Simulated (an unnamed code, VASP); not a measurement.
**One calculation of TiSe, two programs**

INCAR

```
SYSTEM = TiSe
ALGO = Normal ; EDIFF = 1E-6
EDIFFG = -0.01 ; ENCUT = 600
GGA = PE ; IBRION = 2
ISIF = 3 ; ISMEAR = -1
LASPH = .True. ; LCHARG = .False.
LREAL = .False. ; LWAVE = .False.
NELM = 100 ; NSW = 60
PREC = Accurate ; SIGMA = 0.05
```

File KPOINTS:

```
k-points
0
Gamma
  8 8 8
  0 0 0
```

Contents of POSCAR:

```
TiSe
1.0
    3.4034008100      0.0000000000      0.0000000000
    0.0000000000      3.4034008100      0.0000000000
    0.0000000000      0.0000000000      3.4034008100
Ti Se
1 1
Direct
    0.0000000000      0.0000000000      0.0000000000
    0.5000000000      0.5000000000      0.5000000000
```

input.yaml

```yaml
crystal:
  lattice:
    - [3.40340081, 0.0, 0.0]
    - [0.0, 3.40340081, 0.0]
    - [0.0, 0.0, 3.40340081]
  atoms:
    - { symbol: Ti, position: [0.0, 0.0, 0.0] }
    - { symbol: Se, position: [0.5, 0.5, 0.5] }
hamiltonian:
  xc: pbe
  pseudopotentials: { kind: paw }
kpoints:
  mp_grid: { grid: [8, 8, 8] }
scf:
  occupations: { method: fermi_dirac, width: 0.05 }
output:
  forces: true
  stress: true
  eigenvalues: true
  write_density: true
  write_potential: true
  elf: true
  volumetric_format: npy
relax:
  f_tol: 0.01
  max_steps: 40
  cell: { stress_tol: 0.05 }
```

The cell comes from a database or a generator and needn't be the stable form of this composition.

Alike in both runs: task relaxation of cell and atoms; functional PBE; k mesh 8 × 8 × 8; occupations fermi-dirac, width 0.05 eV; no spin polarisation.

|  | VASP | unnamed code |
| --- | --- | --- |
| version | VASP 6.6.1 | unnamed code |
| potentials or method | VASP PAW PBE potentials, release 64 (Ti_sv, Se) | unnamed-code PAW |
| plane-wave cutoff (eV) | 600 | 420 |
| valence electrons in the cell | 18 | 28 |

The unnamed code gave:

| Item | Value |
| --- | --- |
| gap on the k mesh at the Fermi level, each at its own relaxed structure (eV) | none |
| relaxed volume (Å³/atom) | 16.43 |
| relaxed cell length with the largest relative difference (Å) | 3.203 |
| energy change over the relaxation (meV/atom) | -172 |

Question: Which values does VASP return?

Answer: gap on the k mesh at the Fermi level, each at its own relaxed structure (eV): none; relaxed volume (Å³/atom): 16.46; relaxed cell length with the largest relative difference (Å): 3.205; energy change over the relaxation (meV/atom): -169.

A gap of «none» marks a metal or a gap that the smearing closes. The two sets of potentials don't hold the same shells in valence.

Caveats: the volume moved by over 15 %; the plane-wave basis is chosen anew once the cell has moved, so the energies of steps on either side of that aren't comparable (unnamed code).

Cost of the runs:

|  | VASP | unnamed code |
| --- | --- | --- |
| wall time | not given | 5.4 s |
| run on | 1 core | 2 threads |
| processor | Intel Xeon 6975P-C (Granite Rapids) | Arm Neoverse V2 |
| launch command | `mpirun -np 1 vasp_std > vasp.out` | `dft run input.yaml --threads 2 --pin off --max-ram 5632MiB --backend cpu --events-out ev --progress --plain --runs-dir out` |

Each time is that of a single run on a shared host, so it is rough. The unnamed code's time covers its whole relaxation, of 6 steps. The unnamed code was a development build.
